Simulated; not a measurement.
Method: PBE, scalar-relativistic; no spin polarisation; PAW, 420 eV, 12×12×6 k-mesh, Gaussian smearing of 0.05 eV; PAW files: the program's generated set soft_2.

The calculation on XAs2, where X is one element, gave:

```
Space group                                           : P-3m1 (No. 164)
Conventional cell                                     : a = 3.260 Å, b = 3.260 Å, c = 5.568 Å, α = 90.00°, β = 90.00°, γ = 120.00°
Volume                                                : 17.09 Å³/atom
Band gap                                              : zero (metallic)
Density of states at the Fermi level                  : about 0.6 states/(eV·atom)
Bader charges                                         : X -0.01; As 0.01 e
Formation energy from the elements (0 K, uncorrected) : -0.01 eV/atom
Bulk modulus (Birch–Murnaghan)                        : 95 GPa
```

Sites: X on 1a, As on 2d.

**Question.** Which element is X?
A. Tc
B. Ru
C. Mo
D. Pd

**Answer.** B. X is Ru, so the compound is RuAs2.

The start was a prototype's sites filled with these elements. The Crystallography Open Database lists the compound in space group Pnnm, so this is a trial structure.

Wall-clock times with 3 atoms in the input, where recorded: PBE fixed-volume relaxation (7 runs), 12 to 14 s each; PBE single point, 22 s. They ran on 2 threads of Arm Neoverse V2. Each time covers all that its run computed. The hosts were shared with other jobs. The program was a development build.
